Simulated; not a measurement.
# ¹⁸¹Ta nuclear quadrupole resonance in Ta2O5

Cell: an entry of the Crystallography Open Database (COD), its atoms then relaxed with PBE in this cell.

```cif
data_Ta2O5
_symmetry_space_group_name_H-M 'Pccm'
_symmetry_Int_Tables_number 49
_cell_length_a 3.6770
_cell_length_b 6.2170
_cell_length_c 7.7940
_cell_angle_alpha 90.000
_cell_angle_beta 90.000
_cell_angle_gamma 90.000
loop_
_atom_site_label
_atom_site_type_symbol
_atom_site_symmetry_multiplicity
_atom_site_Wyckoff_symbol
_atom_site_fract_x
_atom_site_fract_y
_atom_site_fract_z
Ta1 Ta 2 b 0.5000 0.5000 0.5000
Ta3 Ta 2 a 0.0000 0.0000 0.5000
O5 O 4 q 0.9986 0.6780 0.5000
O9 O 2 h 0.5000 0.5000 0.7500
O11 O 2 d 0.5000 0.0000 0.5000
O13 O 2 e 0.0000 0.0000 0.7500
```

One atom of each set is listed.

Level of theory: DFT, PBE, plane waves and PAW, with spin–orbit coupling, 420 eV cutoff, Γ-centred 7×4×3 k-points, Fermi–Dirac smearing 0.02 eV.

¹⁸¹Ta: I = 7/2, Q = 3170 mb (year-2017 value). Static lattice, zero field.

**Question.** Predict the zero-field ¹⁸¹Ta lines of each site.

**Answer.** For I = 7/2 and η = 0 the lines are |C_Q|/14 times 1, 2 and 3; η shifts the lowest up most. At large η the states mix, and weaker lines appear at sums of the main ones; lines under 5 % of the strongest are left out.

| site | atoms | V_zz (10²¹ V/m²) | C_Q (MHz) | η | line frequencies (MHz) |
| --- | --- | --- | --- | --- | --- |
| Ta1 | 2 | 72.9 | 5589 | 0.74 | 725.7, 854.3, 1129, 1580 |
| Ta3 | 2 | 48.0 | 3682 | 0.95 | 490.9, 680.2, 711.6 |

At this cell the PBE pressure is 8 GPa (principal stresses up to 16 GPa in size), so it isn't the equilibrium cell of PBE. The entry's cell may itself be off. This high-symmetry form of Ta2O5 is unstable when cold, to bending of the straight metal–oxygen–metal chains of this idealised model. The symmetry of the cell holds that distortion back, wholly or in part, and it would change the field gradients, the more the larger the distortion. With these PAW files V_zz is typically within 2 to 3 % of all-electron values, but misses above 10 % occur on Ta. With a gap of 0.3 eV on this mesh, the gradients can still move by some per cent as the k-mesh gets denser.

Run time: the run behind this (14 atoms in its input) took 69 s of wall time on 4 threads of Arm Neoverse V1, with a peak memory of 2.1 GiB. Command: `dft run input.yaml --threads 4 --pin off --max-ram 8192MiB --backend cpu --events-out ev --progress --plain --runs-dir out`. The host was shared, and the program was a development build.
